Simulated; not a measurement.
# GeSe: the band gap up the ladder of functionals

One table from this session's results is given with a row withheld; the runs are named, their logs left out.

Program: an electronic-structure code. PAW datasets, plane waves. The cell comes from a prototype generator: it can be a known phase or a hypothetical one. Spin polarisation is off.

**Starting point**

The cell was relaxed beforehand with r2SCAN.

The sheet's in-plane cell has a = 4.727 Å, b = 3.767 Å (γ = 90.0°), and its outermost atoms lie 2.60 Å apart along the normal. Around Ge lie 3 Se at 2.53–2.56 Å; around Se lie 3 Ge at 2.53–2.56 Å.

The structure in full:

```xyz
4
Lattice="4.7270 0.0000 0.0000 0.0000 3.7667 0.0000 0.0000 0.0000 28.5898" Properties=species:S:1:pos:R:3 pbc="T T F"
Ge    0.5547    0.0000   10.8025
Se    2.2815    1.8833   10.6466
Ge    2.9182    1.8833    8.1975
Se   -0.0820    0.0000    8.3534
```
Two periodic directions, a and b.

The first run:

input.yaml reads:

```yaml
crystal:
  lattice:
    - [4.7269959355, 0.0, 0.0]
    - [0.0, 3.7666806708, 0.0]
    - [0.0, 0.0, 28.5898018004]
  atoms:
    - { symbol: Ge, position: [0.1173524556, 0.0, 0.3778433036] }
    - { symbol: Se, position: [0.4826475444, 0.5, 0.3723916333] }
    - { symbol: Ge, position: [0.6173524556, 0.5, 0.2867293343] }
    - { symbol: Se, position: [-0.0173524556, 0.0, 0.2921810046] }
  periodic: [true, true, false]
kpoints:
  mp_grid: { grid: [6, 8, 1] }
  band_path:
    path: [[0, 0, 0], [0.5, 0, 0], [0.5, 0.5, 0], [0, 0.5, 0], [0, 0, 0]]
    npoints: 10
hamiltonian:
  xc: pbe
scf:
  occupations: { method: fermi_dirac, width: 0.02 }
  n_extra_bands: 5
output:
  forces: true
  stress: true
  eigenvalues: true
```

Steps of the session up to this table: Band structure with PBE; r2SCAN at the same geometry; HSE06 at the same geometry; PBE+SOC; PBE0 at the same geometry; LDA at the same geometry; HSE06+SOC at the same geometry.

One table of the session follows, with a row left open; its other results are not shown here.

| level | gap (eV) |
| --- | --- |
| PBE | 1.51 |
| r2SCAN | 1.80 |
| HSE06 | 2.09 |
| PBE+SOC | ? |
| PBE0 | 2.71 |
| LDA | 1.42 |
| HSE06+SOC | 2.05 |

Estimate the missing values for PBE+SOC.

The run gave: gap (eV): 1.48. In the column «gap (eV)» it lies between LDA (1.42) and PBE (1.51).

Meshes: PBE 6×8×1, r2SCAN 6×8×1, HSE06 4×6×1, PBE+SOC 6×8×1, PBE0 4×6×1, LDA 6×8×1, HSE06+SOC 4×4×1

PBE reaches 72 % of the HSE06 value, and r2SCAN 86 %. PBE0 lies 0.62 eV above HSE06, which differs from it by screening the long-range exchange.

Limits of these values: Warnings in the runs' records: stress exchange threshold loose, stress scf threshold loose.
